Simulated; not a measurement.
Steps from a short run of molecular dynamics on a 2×2×2 supercell (16 atoms) of MgSe (rocksalt), relaxed with r2SCAN; forces from r2SCAN in a plane-wave code, 2×2×2 mesh, Fermi-Dirac smearing of 0.069 eV, a Nosé-Hoover thermostat at fixed volume, set at 800 K. Computed, non-magnetic; the trajectory is short and the cell small, so nothing here is a converged average.

Cell vectors in Å:
```
0.0000 5.4725 5.4725
5.4725 0.0000 5.4725
5.4725 5.4725 0.0000
```

**Question.** At 6 fs the positions in Å are
```
Mg  -0.004   0.016  -0.014
Se   2.742   2.755   2.723
Mg   2.733   2.699  -0.015
Se   5.508   5.468   2.752
Mg   2.721  -0.011   2.749
Se   5.464   2.765   5.458
Mg   5.525   2.740   2.713
Se   8.190   5.470   5.445
Mg  -0.034   2.746   2.784
Se   2.748   5.497   5.483
Mg   2.709   5.482   2.735
Se   5.472   8.200   5.450
Mg   2.723   2.668   5.495
Se   5.488   5.469   8.211
Mg   5.463   5.430   5.494
Se   8.184   8.192   8.242
```
What are the forces, and how far does the free energy (smearing included) lie above that of step 0, with the atoms on their sites?

**Answer.** 4.4 meV an atom; forces in eV/Å:
```
Mg   0.044  -0.016   0.127
Se   0.026  -0.021   0.053
Mg  -0.025   0.077   0.253
Se  -0.230   0.070  -0.176
Mg   0.040   0.191  -0.107
Se  -0.082  -0.236   0.142
Mg  -0.371   0.048   0.056
Se   0.160  -0.061   0.160
Mg   0.241  -0.093  -0.210
Se  -0.098  -0.239   0.004
Mg   0.182  -0.210   0.041
Se   0.040   0.070   0.154
Mg   0.056   0.243  -0.207
Se  -0.138   0.023   0.032
Mg  -0.036   0.129  -0.103
Se   0.190   0.025  -0.219
```

**Question.** At 42 fs the positions in Å are
```
Mg  -0.007   0.098  -0.026
Se   2.779   2.864   2.652
Mg   2.698   2.572   0.050
Se   5.667   5.458   2.811
Mg   2.688   0.021   2.744
Se   5.397   2.871   5.394
Mg   5.587   2.792   2.606
Se   8.112   5.436   5.321
Mg  -0.106   2.753   2.898
Se   2.798   5.587   5.549
Mg   2.661   5.424   2.752
Se   5.481   8.166   5.363
Mg   2.683   2.430   5.524
Se   5.547   5.454   8.232
Mg   5.394   5.306   5.565
Se   8.089   8.096   8.391
```
What are the forces, and how far does the free energy (smearing included) lie above that of step 0, with the atoms on their sites?

**Answer.** 72.5 meV an atom; forces in eV/Å:
```
Mg   0.036  -0.159   0.278
Se   0.068  -0.396   0.378
Mg  -0.054   0.881   0.224
Se  -1.305   0.347  -0.780
Mg   0.615   0.126  -0.311
Se  -0.320  -1.573   0.478
Mg  -0.871   0.006   0.163
Se   0.740  -0.448   0.823
Mg   0.284  -0.144  -1.002
Se  -0.508  -1.207  -0.066
Mg   0.477   0.059   0.076
Se   0.245   0.333   1.053
Mg   0.156   1.004  -0.182
Se  -0.652   0.086   0.117
Mg   0.148   0.994  -0.222
Se   0.940   0.091  -1.025
```

**Question.** At 54 fs the positions in Å are
```
Mg   0.000   0.111   0.005
Se   2.794   2.892   2.638
Mg   2.679   2.612   0.123
Se   5.682   5.465   2.806
Mg   2.733   0.062   2.703
Se   5.364   2.858   5.388
Mg   5.489   2.817   2.586
Se   8.109   5.410   5.304
Mg  -0.083   2.736   2.829
Se   2.799   5.580   5.570
Mg   2.702   5.383   2.769
Se   5.491   8.165   5.366
Mg   2.688   2.457   5.498
Se   5.546   5.451   8.243
Mg   5.378   5.364   5.561
Se   8.089   8.066   8.409
```
What are the forces, and how far does the free energy (smearing included) lie above that of step 0, with the atoms on their sites?

**Answer.** 61.1 meV an atom; forces in eV/Å:
```
Mg  -0.047  -0.214   0.112
Se  -0.060  -0.685   0.645
Mg  -0.019   0.656  -0.569
Se  -1.194   0.359  -0.753
Mg   0.507  -0.229   0.031
Se  -0.215  -1.132   0.515
Mg  -0.016  -0.148   0.212
Se   0.711  -0.131   0.761
Mg  -0.089  -0.029  -0.580
Se  -0.553  -0.952  -0.192
Mg   0.249   0.747   0.011
Se   0.240   0.339   0.686
Mg   0.046   0.663   0.146
Se  -0.533   0.032   0.089
Mg   0.337   0.639  -0.152
Se   0.636   0.086  -0.962
```

**Question.** At 60 fs the positions in Å are
```
Mg   0.002   0.114   0.025
Se   2.802   2.902   2.634
Mg   2.668   2.647   0.151
Se   5.681   5.471   2.799
Mg   2.767   0.079   2.682
Se   5.345   2.844   5.388
Mg   5.435   2.826   2.580
Se   8.112   5.395   5.300
Mg  -0.072   2.725   2.780
Se   2.796   5.570   5.580
Mg   2.729   5.376   2.778
Se   5.498   8.166   5.373
Mg   2.693   2.486   5.487
Se   5.542   5.451   8.249
Mg   5.376   5.409   5.555
Se   8.094   8.051   8.412
```
What are the forces, and how far does the free energy (smearing included) lie above that of step 0, with the atoms on their sites?

**Answer.** 56.1 meV an atom; forces in eV/Å:
```
Mg  -0.080  -0.237   0.014
Se  -0.198  -0.779   0.777
Mg   0.000   0.445  -0.933
Se  -1.040   0.330  -0.689
Mg   0.370  -0.375   0.239
Se  -0.113  -0.826   0.507
Mg   0.407  -0.212   0.229
Se   0.654   0.070   0.697
Mg  -0.250   0.038  -0.324
Se  -0.539  -0.747  -0.280
Mg   0.132   0.989  -0.019
Se   0.218   0.339   0.463
Mg  -0.028   0.459   0.283
Se  -0.440   0.001   0.057
Mg   0.401   0.400  -0.117
Se   0.507   0.106  -0.905
```

**Question.** At 66 fs the positions in Å are
```
Mg   0.004   0.113   0.044
Se   2.809   2.908   2.635
Mg   2.658   2.690   0.166
Se   5.676   5.479   2.789
Mg   2.808   0.092   2.663
Se   5.325   2.825   5.390
Mg   5.386   2.833   2.577
Se   8.118   5.380   5.300
Mg  -0.064   2.716   2.725
Se   2.791   5.557   5.589
Mg   2.758   5.382   2.787
Se   5.506   8.169   5.382
Mg   2.696   2.523   5.480
Se   5.536   5.450   8.256
Mg   5.380   5.461   5.548
Se   8.101   8.037   8.410
```
What are the forces, and how far does the free energy (smearing included) lie above that of step 0, with the atoms on their sites?

**Answer.** 52.8 meV an atom; forces in eV/Å:
```
Mg  -0.101  -0.254  -0.085
Se  -0.379  -0.795   0.850
Mg   0.018   0.216  -1.166
Se  -0.860   0.276  -0.589
Mg   0.205  -0.466   0.428
Se   0.020  -0.538   0.469
Mg   0.771  -0.258   0.237
Se   0.573   0.270   0.624
Mg  -0.358   0.106  -0.084
Se  -0.489  -0.550  -0.374
Mg   0.031   1.064  -0.045
Se   0.184   0.346   0.269
Mg  -0.107   0.284   0.375
Se  -0.332  -0.027   0.013
Mg   0.421   0.168  -0.081
Se   0.405   0.157  -0.841
```

**Question.** At 84 fs the positions in Å are
```
Mg   0.000   0.088   0.093
Se   2.817   2.909   2.657
Mg   2.628   2.828   0.112
Se   5.639   5.509   2.742
Mg   2.942   0.089   2.650
Se   5.268   2.756   5.408
Mg   5.313   2.831   2.590
Se   8.151   5.345   5.314
Mg  -0.072   2.698   2.557
Se   2.762   5.502   5.604
Mg   2.849   5.485   2.809
Se   5.535   8.189   5.415
Mg   2.695   2.656   5.490
Se   5.510   5.446   8.276
Mg   5.427   5.624   5.520
Se   8.132   7.998   8.385
```
What are the forces, and how far does the free energy (smearing included) lie above that of step 0, with the atoms on their sites?

**Answer.** 47.8 meV an atom; forces in eV/Å:
```
Mg  -0.067  -0.243  -0.351
Se  -0.797  -0.465   0.469
Mg   0.061  -0.519  -0.711
Se  -0.369   0.027  -0.096
Mg  -0.380  -0.312   0.587
Se   0.489   0.034   0.112
Mg   1.120  -0.258   0.220
Se   0.240   0.857   0.400
Mg  -0.224   0.263   0.498
Se  -0.152  -0.102  -0.496
Mg  -0.145   0.089  -0.080
Se  -0.010   0.447  -0.033
Mg  -0.259   0.043   0.273
Se   0.133  -0.073  -0.172
Mg   0.211  -0.445   0.013
Se   0.149   0.657  -0.633
```

Time and hardware: a run of the r2SCAN dynamics calculation behind this (16 atoms in its input) was stopped at its time limit after 7.6 min of wall time on 4 threads of Arm Neoverse N1, with a peak memory of 2.3 GiB. The command was `dft run input.yaml --threads 4 --pin off --max-ram 3686MiB --backend cpu --events-out ev --progress --plain --runs-dir out`. The host was shared, so the time is rough. The program was a development build.
